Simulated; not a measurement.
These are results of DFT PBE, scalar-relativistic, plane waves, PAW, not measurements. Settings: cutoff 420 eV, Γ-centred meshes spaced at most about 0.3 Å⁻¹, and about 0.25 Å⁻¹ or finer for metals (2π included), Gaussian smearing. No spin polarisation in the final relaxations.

Formation energies are uncorrected and refer to the elements' standard structures at the same level. The references include crystalline Hg.

A relaxed structure of LaHg has 34.60 Å³/atom, −0.25 eV/atom against the elements, no gap on its mesh:

```cif
data_structure
_symmetry_space_group_name_H-M 'Fm-3m'
_symmetry_Int_Tables_number 225
_cell_length_a 6.5171
_cell_length_b 6.5171
_cell_length_c 6.5171
_cell_angle_alpha 90.000
_cell_angle_beta 90.000
_cell_angle_gamma 90.000
_cell_volume 276.80
loop_
_atom_site_label
_atom_site_type_symbol
_atom_site_symmetry_multiplicity
_atom_site_Wyckoff_symbol
_atom_site_fract_x
_atom_site_fract_y
_atom_site_fract_z
_atom_site_occupancy
La1 La 4 a 0.00000 0.00000 0.00000 1
Hg1 Hg 4 b 0.50000 0.00000 0.00000 1
```

Task: Predict cell, energy and gap of KHg with the same space group and Wyckoff sites.

Result: KHg has a = 7.155 Å: 45.79 Å³/atom, −0.13 eV/atom against the elements, no gap on its mesh. The volume per atom changes by +32.3 % and the formation energy by +0.12 eV/atom (from unrounded values). Covalent radii: La 2.07 Å, K 2.03 Å; electronegativities 1.10 and 0.82. Around K lie 6 Hg at 3.58 Å; around Hg lie 6 K at 3.58 Å.

```yaml
crystal:
  lattice:
    - [0.00000, 3.57757, 3.57757]
    - [3.57757, 0.00000, 3.57757]
    - [3.57757, 3.57757, 0.00000]
  atoms:
    - { symbol: K, position: [0.00000, 0.00000, 0.00000] }
    - { symbol: Hg, position: [0.50000, 0.50000, 0.50000] }
```

The two cells were relaxed from separate starts that ended on the same group and sites; neither need be the stable form of its compound. Spin–orbit coupling, which can matter for Hg, is left out. A magnetic state wasn't ruled out in cells without spin, among them LaHg Fm-3m, KHg Fm-3m. Cells relaxed within their symmetry can be saddle points.

Cost: of two of the runs behind this (PBE cell relaxation; inputs of 2 atoms), the shorter took 46 s of wall time and the longer 2 min, on one thread of Arm Neoverse V1 or Intel Xeon Platinum 8488C (Sapphire Rapids). Launch command: `dft run input.yaml --threads 1 --pin off --max-ram 2048MiB --backend cpu --events-out ev --progress --plain --runs-dir out`. The hosts were shared with other jobs. The program was a development build.
